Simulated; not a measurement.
## GdBi in the zincblende structure: a workflow

The computed numbers are results of HSE06, scalar-relativistic (collinear spin) in a plane-wave PAW code at 420 eV, 4×4×4 k-mesh, Gaussian smearing of 0.05 eV; PAW files: the program's generated set soft_2.

This is a trial structure: such lanthanide and actinide compounds mostly take the rock-salt structure.

Starting cell:

```
Gd Bi
1.0
     0.00000    3.46031    3.46031
     3.46031    0.00000    3.46031
     3.46031    3.46031    0.00000
Gd Bi
1 1
Direct
  0.00000 0.00000 0.00000
  0.25000 0.25000 0.25000
```

Moments typed, the run going on from the state of an earlier one (μB, in the order of the atoms): 7.0, 0.0.

The runs in order:

```csv
run,level,k-mesh,kind,V (Å³/atom),P (GPa),E − E(final) (meV/atom),gap on the mesh (eV),largest moment (μB)
1,PBE+U,6×6×6,fixed cell,41.43,3.9,–,1.00,7.05
2,PBE+U,6×6×6,fixed cell,42.52,2.8,–,1.03,7.05
3,PBE+U,6×6×6,fixed cell,45.89,-0.1,–,1.11,7.07
4,HSE06,4×4×4,fixed cell,45.89,-0.5,1.1,1.72,7.07
5,HSE06,4×4×4,fixed cell,45.73,-0.4,0.7,1.72,7.07
6,HSE06,4×4×4,fixed cell,45.19,0.0,0.0,1.71,7.06
```

The volume is at zero pressure for this level.

The final structure (symmetry read at 0.01 Å). It takes space group F-43m (No. 216, cubic). The conventional cell has a = 7.124 Å, b = 7.124 Å, c = 7.124 Å, α = 90.00°, β = 90.00°, γ = 90.00°. Gd (site symmetry -43m) has 4 Bi at 3.08 Å as nearest neighbours. Bi (site symmetry -43m) is surrounded by 4 Gd at 3.08 Å. (Shells end 15 % past the nearest neighbour.)

| atom | site | symmetry | x | y | z |
| --- | --- | --- | --- | --- | --- |
| Gd | 4a | -43m | 0.0000 | 0.0000 | 0.0000 |
| Bi | 4d | -43m | 0.2500 | 0.2500 | 0.7500 |

The PBE+U rows use U_eff = 6 eV on Gd 4f.

- At the final geometry the gap, band path included, is 1.71 eV and the site spin moments are Gd 7.06; Bi -0.06 μB.
- The equation of state gives B0 = 35 GPa and B0′ = 4.0.
- The runs in the table took roughly 10 core-minutes.

**What lies behind the numbers.**

Hund's first rule gives Gd³⁺ with 7 f electrons 7 unpaired spins, a spin moment of 7 μB; the run has 7.06 μB on Gd (atomic spheres) and 7.02 f electrons on orthogonalised orbitals. The moment is close to the ion's, so in this run the shell is localised and nearly fully polarised.

Scalar-relativistic only: spin–orbit splittings of the heavy atoms' levels are missing. The run wasn't fully tested for a lower electronic state. Pressures of hybrids are less tightly converged. Site moments are of spin, integrated over atomic spheres. Only parallel moments were tried, so the real magnetic order may be another.
